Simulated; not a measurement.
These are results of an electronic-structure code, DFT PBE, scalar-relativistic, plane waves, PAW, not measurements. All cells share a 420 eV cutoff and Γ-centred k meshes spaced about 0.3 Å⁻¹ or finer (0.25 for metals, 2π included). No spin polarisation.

These relaxed cells of Zr₄BeNb₃ both derive from the bcc lattice, more or less distorted, and differ in how Zr, Be and Nb are arranged on its sites.

Cell 1.

Space group P4/mmm (No. 123). a = 3.417 Å, b = 3.417 Å, c = 13.191 Å, α = 90.00°, β = 90.00°, γ = 90.00°
| atom | site | symmetry | x | y | z |
| --- | --- | --- | --- | --- | --- |
| Zr | 2g | 4mm | 0.0000 | 0.0000 | 0.8888 |
| Zr | 2g | 4mm | 0.0000 | 0.0000 | 0.3670 |
| Be | 1c | 4/mmm | 0.5000 | 0.5000 | 0.0000 |
| Nb | 2h | 4mm | 0.5000 | 0.5000 | 0.2389 |
| Nb | 1d | 4/mmm | 0.5000 | 0.5000 | 0.5000 |

Cell 2.

Space group Im-3m (No. 229). a = 6.774 Å, b = 6.774 Å, c = 6.774 Å, α = 90.00°, β = 90.00°, γ = 90.00°
```json
{"atom": "Zr", "site": "8c", "symmetry": ".-3m", "x": "0.2500", "y": "0.2500", "z": "0.2500"}
{"atom": "Be", "site": "2a", "symmetry": "m-3m", "x": "0.0000", "y": "0.0000", "z": "0.0000"}
{"atom": "Nb", "site": "6b", "symmetry": "4/mm.m", "x": "0.0000", "y": "0.0000", "z": "0.5000"}
```

Question: Which ordering is lower in energy, and by how much?

Answer: Cell 1 (P4/mmm) is lower; cell 2 (Im-3m) lies 58 meV/atom higher. Cell 1, 19.2 Å³/atom, no gap on its mesh: Zr on its first site has 4 Be at 2.83 Å, 1 Zr at 2.93 Å, 4 Nb at 2.94 Å and 5 Zr at 3.37–3.42 Å; Zr on its second site has 8 Nb at 2.95–2.99 Å and 6 Zr at 3.37–3.51 Å; around Be lie 8 Zr at 2.83 Å, 2 Nb at 3.15 Å and 4 Be at 3.42 Å; Nb on a site of symmetry 4mm is surrounded by 8 Zr at 2.94–2.95 Å, 1 Be at 3.15 Å and 5 Nb at 3.42–3.44 Å; 1 more site not described. Cell 2, 19.4 Å³/atom, no gap on its mesh: Zr has 2 Be at 2.93 Å, 6 Nb at 2.93 Å and 6 Zr at 3.39 Å; around Be lie 8 Zr at 2.93 Å and 6 Nb at 3.39 Å; Nb is surrounded by 8 Zr at 2.93 Å, 2 Be at 3.39 Å and 4 Nb at 3.39 Å.

A magnetic state wasn't ruled out in cells without spin, among them P4/mmm. Trial moments fell under 0.15 μB along the way in Im-3m; another start might hold them. Cell 1 has imaginary phonons (to 116i cm⁻¹), so it is a saddle point at this level. A kick in its own cell came back all the same. Other cells relaxed within their symmetry can be saddle points. Other orderings may lie lower.

Wall time of the runs, where recorded: PBE single point (8 atoms), 22 s on one thread; PBE cell relaxation (2 runs, 8 atoms), 38 s to 2.7 min each on one thread; PBE phonon run, 23 min on 3 threads. They ran on Arm Neoverse V1. Launch command of the longest: `dft run input.yaml --threads 3 --pin off --max-ram 7680MiB --backend cpu --events-out ev --progress --plain --runs-dir out`. This isn't a like-for-like benchmark. The hosts were shared, and the program was a development build.
